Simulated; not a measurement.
What a trial cell of TlW relaxes into

The calculation used DFT PBE, scalar-relativistic, plane waves, PAW. Cutoff 420 eV, Γ-centred k mesh, Gaussian smearing, no spin polarisation in the final step.

TlW was placed on the nickel arsenide structure type (P6_3/mmc, No. 194), with Tl in place of Ni, W in place of As, at a guessed volume.

```
Tl W
1.0
     4.06610    0.00000    0.00000
    -2.03305    3.52135    0.00000
     0.00000    0.00000    5.80871
Tl W
2 2
Direct
  0.00000 0.00000 0.00000
  0.00000 0.00000 0.50000
  0.33333 0.66667 0.25000
  0.66667 0.33333 0.75000
```

Steps on the 6×6×4 mesh (4 atoms). 12 of 26 steps are shown, and the free energy counts from the last. Trial steps that were taken back and renewals of the plane-wave basis can be among the rows.

```tsv
step	ΔF (meV/atom)	V (Å³/atom)	P (GPa)
1	996.2	20.79	10.01
3	951.9	22.48	-0.99
6	890.3	21.55	1.85
8	764.2	21.02	0.56
10	615.3	19.87	-0.72
12	570.3	18.84	-1.05
15	364.3	18.78	10.67
17	153.2	18.85	6.22
19	32.1	19.00	3.32
21	17.9	18.79	5.32
24	0.4	19.36	0.42
26	0.0	19.42	0.07
```

A final relaxation ran on a 18×18×6 mesh. The relaxed crystal, P6_3/mmc (No. 194):

```
Tl W
1.0
     3.03966    0.00000    0.00000
    -1.51983    2.63242    0.00000
     0.00000    0.00000    9.67598
Tl W
2 2
Direct
  0.00000 0.00000 0.00000
  0.00000 0.00000 0.50000
  0.33333 0.66667 0.25000
  0.66667 0.33333 0.75000
```

```json
{"Volume per atom": "19.36 Å³", "Density": "16.65 g/cm³", "Energy over the elements": "1.14 eV/atom", "Gap on the 18×18×6 mesh": "0 eV (a metal)"}
```

Energies over the elements count from the elements' standard structures at the same level, with no empirical corrections.

The final run used a 18×18×6 mesh on its 4-atom cell and 0.10 eV smearing. The k mesh leaves about 4 meV/atom of noise in metals. Spin–orbit coupling is left out.

Symmetry constrained the relaxation, so the result can be a saddle point.

Cost: 3 runs of about 3.2 core-minutes in all, on Arm Neoverse V1 (shared hosts).